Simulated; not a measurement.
Level of theory: DFT PBE, scalar-relativistic, plane waves, PAW. Cutoff 420 eV, Γ-centred meshes of about 0.25 Å⁻¹ or finer for metals and 0.3 Å⁻¹ for insulators (2π included), Gaussian smearing. These runs have no spin polarisation.

This relaxed Ta₂NiP₄ cell comes from a structure search over trial cells.

```
Ta Ni P
1.0
     2.96453   -1.63824    0.00000
     2.96453    1.63824    0.00000
    -0.52688    0.00000   10.87993
Ta Ni P
2 1 4
Cartesian
  5.4125 0.0000 8.0290
  -0.0104 0.0000 2.8509
  0.0000 0.0000 0.0000
  1.4237 0.0000 9.6308
  3.9785 0.0000 1.2491
  4.1310 0.0000 4.5637
  1.2712 0.0000 6.3162
```

Q: Is this structure dynamically stable?

A: As far as tested, yes. The phonons at Γ show no imaginary mode. (Phonon run: 10×10×4 k mesh, Gaussian smearing of 0.10 eV.) After random moves of the atoms it relaxes back. Other q points weren't tested. The optical modes at Γ run from 85 to 374 cm⁻¹. Ta is surrounded by 6 P at 2.48–2.65 Å and 1 Ni at 2.85 Å; Ni is surrounded by 6 P at 2.30–2.32 Å and 2 Ta at 2.85 Å; P on its first site is surrounded by 3 Ni at 2.30–2.32 Å and 3 Ta at 2.51–2.52 Å; P on its second site has 2 P at 2.40 Å, 1 Ta at 2.48 Å and 2 Ta at 2.65 Å.

These runs have no spin–orbit coupling, which can matter for Ta. Spin polarisation was left out, though Ni can carry moments; a magnetic state may lie lower. Phonons of metals hang on the k mesh and the smearing.

Wall times, where recorded: PBE cell relaxation (7 atoms), 3.6 min on one thread; PBE phonon run, 4.9 min on 3 threads. They ran on Arm Neoverse V1. Launch command of the longer: `dft run input.yaml --threads 3 --pin off --max-ram 7680MiB --backend cpu --events-out ev --progress --plain --runs-dir out`. The times give a sense of scale, and aren't a controlled comparison. The hosts were shared, and the program was a development build.
